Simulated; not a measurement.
Two free-standing sheets computed with a plane-wave code: PbCl₂ (2H monolayer, relaxed with r2SCAN, a = 4.130 Å); SrBr₂ (2H monolayer, relaxed with r2SCAN, a = 4.345 Å). Levels count from the vacuum; they are Kohn-Sham or hybrid levels of free sheets, without interface dipoles, strain from stacking or quasiparticle shifts. Simulated, non-magnetic, generated structures, which need not be known phases.

```json
{"level": "PBE", "PbCl2 valence top (eV)": "-7.71", "PbCl2 conduction bottom (eV)": "-4.23", "SrBr2 valence top (eV)": "-7.59", "SrBr2 conduction bottom (eV)": "-3.15"}
{"level": "r2SCAN", "PbCl2 valence top (eV)": "-8.03", "PbCl2 conduction bottom (eV)": "-4.25", "SrBr2 valence top (eV)": "-7.97", "SrBr2 conduction bottom (eV)": "-3.12"}
{"level": "HSE06", "PbCl2 valence top (eV)": "-8.45", "PbCl2 conduction bottom (eV)": "-4.10", "SrBr2 valence top (eV)": "-8.45", "SrBr2 conduction bottom (eV)": "-2.87"}
{"level": "HSE06+SOC", "PbCl2 valence top (eV)": "-8.37", "PbCl2 conduction bottom (eV)": "-4.51", "SrBr2 valence top (eV)": "-8.39", "SrBr2 conduction bottom (eV)": "-2.87"}
{"level": "PBE0", "PbCl2 valence top (eV)": "-8.83", "PbCl2 conduction bottom (eV)": "-3.76", "SrBr2 valence top (eV)": "-8.84", "SrBr2 conduction bottom (eV)": "-2.55"}
```

Problem. Work out the band offsets of the pair with HSE06+SOC.

Solution. Valence offset: -8.37 − (-8.39) = 0.02 eV, with PbCl₂ on top. Conduction offset: |-4.51 − (-2.87)| = 1.64 eV, with PbCl₂ lower.

Problem. Which type of alignment is that, and where do carriers collect?

Solution. Type I: both edges of PbCl₂ lie inside the gap of SrBr₂, so electrons and holes collect in PbCl₂. One offset is under 0.1 eV, so the type isn't safe. The levels disagree: PBE type II, r2SCAN type II, HSE06 type II, HSE06+SOC type I, PBE0 type I.

Problem. What is the lattice mismatch?

Solution. (4.345 − 4.130)/4.130 = +5.2 %, so a stack forms a moiré pattern or strains both layers.

Problem. Do the edges of PbCl₂ straddle the water redox levels at pH 0, −4.44 and −5.67 eV?

Solution. The conduction bottom, -4.51 eV, lies 0.07 eV below H⁺/H₂, and the valence top, -8.37 eV, 2.70 eV below O₂/H₂O: too close to call, since an edge lies within 0.15 eV of a redox level.

Only the levels marked +SOC include spin-orbit coupling.

Where an edge lies off the special points, it is a point of the mesh or the k point where a search put PBE's edge or least direct gap, reused for the other functionals, whose own edges may lie a little apart; PBE's own value is read along its path and can be a few hundredths of an eV high.

The meshes of the hybrids are coarse, so their gaps aren't converged to the digits shown.

For some runs the program warns that the potential is rough where the density is thin, which bears on empty states near the vacuum.

Cost: 14 timed runs behind this (inputs of 3 atoms) needed 11 to 73 s of wall time each (median 23 s), on 2 threads of AMD EPYC 7R13 (Zen 3), plus one NVIDIA H100 GPU for 10 of the runs. Among them: PBE band structure (2 runs), 11 to 13 s each on 2 threads; r2SCAN relaxation (2 runs), 13 to 18 s each on one NVIDIA H100 GPU, with 2 threads; r2SCAN single point (2 runs), 19 to 21 s each on 2 threads; PBE relaxation (2 runs), 16 to 26 s each on one NVIDIA H100 GPU, with 2 threads; PBE0 single point (2 runs), 31 to 34 s each on one NVIDIA H100 GPU, with 2 threads; HSE06 single point (2 runs), 33 to 38 s each on one NVIDIA H100 GPU, with 2 threads. Each time covers all that its run computed. The hosts were shared with other jobs. The program was a development build.
